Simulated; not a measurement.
Computed with DFT PBE, scalar-relativistic, plane waves, PAW, and for the lanthanide a 4f-in-core norm-conserving potential. All cells share a 660 eV cutoff and Γ-centred k meshes spaced at most about 0.3 Å⁻¹ (about 0.25 or finer for metals, 2π included). No spin polarisation.

These are static total energies at zero pressure.

Problem. Which of these relaxed structures of Pr3F is the lowest in energy?
1.

```cif
data_structure
_symmetry_space_group_name_H-M 'Pm-3n'
_symmetry_Int_Tables_number 223
_cell_length_a 6.2217
_cell_length_b 6.2217
_cell_length_c 6.2217
_cell_angle_alpha 90.000
_cell_angle_beta 90.000
_cell_angle_gamma 90.000
_cell_volume 240.84
loop_
_atom_site_label
_atom_site_type_symbol
_atom_site_symmetry_multiplicity
_atom_site_Wyckoff_symbol
_atom_site_fract_x
_atom_site_fract_y
_atom_site_fract_z
_atom_site_occupancy
Pr1 Pr 6 c 0.25000 0.00000 0.50000 1
F1 F 2 a 0.00000 0.00000 0.00000 1
```

2.

```cif
data_structure
_symmetry_space_group_name_H-M 'Pm-3m'
_symmetry_Int_Tables_number 221
_cell_length_a 4.8777
_cell_length_b 4.8777
_cell_length_c 4.8777
_cell_angle_alpha 90.000
_cell_angle_beta 90.000
_cell_angle_gamma 90.000
_cell_volume 116.05
loop_
_atom_site_label
_atom_site_type_symbol
_atom_site_symmetry_multiplicity
_atom_site_Wyckoff_symbol
_atom_site_fract_x
_atom_site_fract_y
_atom_site_fract_z
_atom_site_occupancy
Pr1 Pr 3 c 0.00000 0.50000 0.50000 1
F1 F 1 a 0.00000 0.00000 0.00000 1
```

3.

```cif
data_structure
_symmetry_space_group_name_H-M 'P4/mmm'
_symmetry_Int_Tables_number 123
_cell_length_a 6.0504
_cell_length_b 6.0504
_cell_length_c 3.4003
_cell_angle_alpha 90.000
_cell_angle_beta 90.000
_cell_angle_gamma 90.000
_cell_volume 124.48
loop_
_atom_site_label
_atom_site_type_symbol
_atom_site_symmetry_multiplicity
_atom_site_Wyckoff_symbol
_atom_site_fract_x
_atom_site_fract_y
_atom_site_fract_z
_atom_site_occupancy
Pr1 Pr 2 e 0.00000 0.50000 0.50000 1
Pr2 Pr 1 b 0.00000 0.00000 0.50000 1
F1 F 1 c 0.50000 0.50000 0.00000 1
```

Solution. 1. The next of these, cell 2, lies 68 meV/atom higher. Forms: cell 1 Pm-3n; cell 2 Pm-3m; cell 3 P4/mmm. Counting Pr atoms around F (those within 1.25 times the shortest such distance or 1.15 times the sum of covalent radii, 1.27 where that leaves under three; the shortest distance is added where it exceeds 1.18 times the sum of covalent radii): cell 1 has F 12 from 3.5 Å; cell 2 has F 12 from 3.4 Å; cell 3 has F 8 from 3.5 Å. All come from invented guesses. The lowest form computed isn't among them: it has space group P6_3/mmc (No. 194), 30.7 Å³/atom and lies 0.34 eV/atom below the best shown.

Cells relaxed within their symmetry can be saddle points. Some types were kept out of the candidates beforehand, so the set may lack a known form.

The lanthanide is trivalent by construction, without f bands, f moments or other valences.
